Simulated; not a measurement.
## Structure search for InGe2O2

These are results of an electronic-structure code, DFT PBE, scalar-relativistic, plane waves, PAW, not measurements. All cells share a 420 eV cutoff and Γ-centred k meshes spaced at most about 0.3 Å⁻¹ (about 0.25 or finer for metals, 2π included). No spin polarisation.

The zero of energy is the elements' standard structures at the same level (O₂ as a molecule); no fitted shifts are applied.

All energies are static (0 K, no zero-point motion). Larger cells and other orderings weren't all tried, so the list isn't exhaustive. No dispersion correction is applied, so the spacing and binding between layers, chains or molecules are poorly described (P4/mmm at 19.3 Å³/atom), and this can change margins and order among such cells. In P-3m1, I4/mmm, P4/mmm at 21.3 Å³/atom, P4/mmm at 19.3 Å³/atom, P6/mmm an odd number of electrons in the primitive cell allows no gap without spin; a larger cell or a magnetic state could open one.

Invented guesses were relaxed alike, and ends that match in structure were merged. ΔE counts from the first row. Coordination counts O atoms around Ge and In (those within 1.25 times the shortest such distance or 1.15 times the sum of covalent radii, 1.27 where that leaves under three; a plus sign parts nearer from farther groups; the shortest distance is added where it exceeds 1.18 times the sum of covalent radii; a slash parts the counts of unlike sites). The ends were matched against large subsets of the Crystallography Open Database and the Materials Project, so a missing match doesn't prove that a structure is unreported.

```
#           reached from  type and space group  atoms  Å³/atom                        coordination  ΔE (meV/atom)  gap on mesh (eV)  in databases
1  NdAl2Ge2 type (P-3m1)       P-3m1 (No. 164)      5     19.4             In 6 from 4.1 Å, Ge 1+3              0              0.00      no match
2  YMn2Ge2 type (I4/mmm)      I4/mmm (No. 139)      5     19.8    In 2 from 2.8 Å, Ge 4 from 2.2 Å            331              0.00      no match
3            random cell      P4/mmm (No. 123)      5     21.3               In 8 from 3.5 Å, Ge 4            352              0.00      no match
4            random cell      P4/mmm (No. 123)      5     19.3               In 4, Ge 4 from 2.5 Å            490              0.00      no match
5            random cell    P4_2/mmc (No. 131)     10     19.6  In 2, Ge 4 from 2.9 Å/4 from 3.2 Å            947              0.00      no match
6            random cell      P6/mmm (No. 191)      5     20.8   In 12 from 4.8 Å, Ge 6 from 2.5 Å            995              0.00      no match
```

The lowest: Space group P-3m1 (No. 164), trigonal, a = 3.618 Å, c = 8.549 Å. In is surrounded by 6 In at 3.62 Å, 6 Ge at 3.65 Å and 6 O at 4.14 Å; Ge has 1 O at 1.98 Å, 3 O at 2.17 Å, 3 Ge at 3.30 Å, 6 Ge at 3.62 Å and 3 In at 3.65 Å; around O lie 1 Ge at 1.98 Å, 3 Ge at 2.17 Å, 3 O at 2.52 Å, 6 O at 3.62 Å, 9 Ge at 4.13–4.22 Å and 3 In at 4.14 Å. Its energy over the elements is −0.63 eV/atom. It lies below the elements, which doesn't yet make it stable against other compounds or structures. An observed structure of this formula, if there is one, may be missing.

```cif
data_structure
_symmetry_space_group_name_H-M 'P-3m1'
_symmetry_Int_Tables_number 164
_cell_length_a 3.6185
_cell_length_b 3.6185
_cell_length_c 8.5490
_cell_angle_alpha 90.000
_cell_angle_beta 90.000
_cell_angle_gamma 120.000
_cell_volume 96.94
loop_
_atom_site_label
_atom_site_type_symbol
_atom_site_symmetry_multiplicity
_atom_site_Wyckoff_symbol
_atom_site_fract_x
_atom_site_fract_y
_atom_site_fract_z
_atom_site_occupancy
In1 In 1 a 0.00000 0.00000 0.00000 1
Ge1 Ge 2 d 0.66667 0.33333 0.35036 1
O1 O 2 d 0.66667 0.33333 0.58203 1
```

The second: Space group I4/mmm (No. 139), tetragonal, a = 4.401 Å, c = 10.204 Å. Around In lie 2 O at 2.80 Å; Ge has 4 O at 2.21 Å; around O lie 4 Ge at 2.21 Å and 1 In at 2.80 Å. The shortest distance is 1.98 Å (Ge–O) in the first and 2.21 Å (Ge–O) in the second. Cells relaxed within their symmetry can be saddle points.

Space group I4/mmm (No. 139). a = 4.401 Å, b = 4.401 Å, c = 10.204 Å, α = 90.00°, β = 90.00°, γ = 90.00°
| atom | site | symmetry | x | y | z |
| --- | --- | --- | --- | --- | --- |
| In | 2a | 4/mmm | 0.0000 | 0.0000 | 0.0000 |
| Ge | 4d | -4m2 | 0.0000 | 0.5000 | 0.2500 |
| O | 4e | 4mm | 0.5000 | 0.5000 | 0.2255 |

Some candidate types were left out of the draw beforehand, so a known form may be missing.
